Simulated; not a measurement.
Crystal: CoP.

```xyz
2
Lattice="0.0000 2.3108 2.3108 2.3108 0.0000 2.3108 2.3108 2.3108 0.0000" Properties=species:S:1:pos:R:3 pbc="T T T"
Co    2.3108    2.3108    2.3108
P     0.0000    0.0000    0.0000
```

The cell was built by a generator and needn't be a form met in nature.

Base run:

| Property | Result |
| --- | --- |
| Program | unnamed code |
| Functional | PBE |
| Potentials or basis | built-in PAW |
| Cutoff | 420 eV (not typed: the program's choice for these potentials) |
| k mesh | 8 × 8 × 8 |
| Occupations | fermi-dirac, width 0.05 eV |
| Spin | collinear spin, ferromagnetic start |
| Starting moments | [1.0, 0.0] μB |
| Fixed moment | 1 μB |

Its results: pressure 3.3 GPa; site moments Co +0.85; P +0.07 μB.

Question: The run is repeated on the same cell with these changes: fixed moment from 1 μB to 1.5 μB; moments at the start from [1.0, 0.0] to [1.5, 0.0]. What comes out?

Answer: Pressure 6.6 GPa; site moments Co +1.21; P +0.14 μB.

Caveats: the total moment is fixed, so each spin has its own Fermi level; a cell with one magnetic atom can't hold antiferromagnetic order, which such compounds often take; the thresholds are loose for stress.

Run times: two timed runs behind this (PBE single point; inputs of 2 atoms) needed 1.2 s of wall time each, on 2 threads of Arm Neoverse V1. Launch command: `dft run input.yaml --threads 2 --pin off --max-ram 5632MiB --backend cpu --events-out ev --progress --plain --runs-dir out`. The hosts were shared, so the times are rough. The program was a development build.
